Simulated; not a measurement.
# YTl from its elements: all-electron against pseudopotential results

```yaml
crystal:
  lattice:
    - [3.79908, 0.00000, 0.00000]
    - [0.00000, 3.79908, 0.00000]
    - [0.00000, 0.00000, 3.79908]
  atoms:
    - { symbol: Y, position: [0.50000, 0.50000, 0.50000] }
    - { symbol: Tl, position: [0.00000, 0.00000, 0.00000] }
```

The cell comes from a relaxation on PAW files under the same functional, begun from a database entry that needn't be the ground state.

Level of theory: DFT with PBE, scalar-relativistic, in the program; a Γ-centred 11×11×11 k mesh, Fermi–Dirac smearing of 0.05 eV, no spin polarisation. LAPW: all electrons, basis error target 0.5 meV/atom; PAW: frozen-core files, cutoff 420 eV.

The elements are taken as Tl hcp, Y hcp, each relaxed on PAW files under the same functional and computed by the same method as the compound; zero-point and thermal terms are left out.

Spin–orbit coupling is left out, which matters for the heavy atoms.

(1) Give the formation energy by each method, with the residual pressure at this cell and the LAPW gap.

(2) Give the LAPW value for one formula unit in kJ/mol.

Answers

(1) 

```json
{"method": "LAPW", "ΔE(formation) (eV/atom)": "-0.379", "P at this cell (GPa)": "0.00", "gap (eV)": "0.00"}
{"method": "PAW", "ΔE(formation) (eV/atom)": "-0.379", "P at this cell (GPa)": "0.00", "gap (eV)": "–"}
```

(2) -0.379 eV/atom × 2 atoms × 96.485 kJ/(mol·eV) = -73.1 kJ/mol, at zero temperature and without zero-point motion.

Cost: of two timed runs behind this (inputs of 2 atoms), the shorter took 2.9 s of wall time and the longer 16 s, on one thread of Intel Xeon Platinum 8581C (Emerald Rapids). Launch command: `dft run input.yaml --threads 1 --pin off --max-ram 2048MiB --backend cpu --events-out ev --progress --plain --runs-dir out`. The hosts were shared, and the program was a development build.
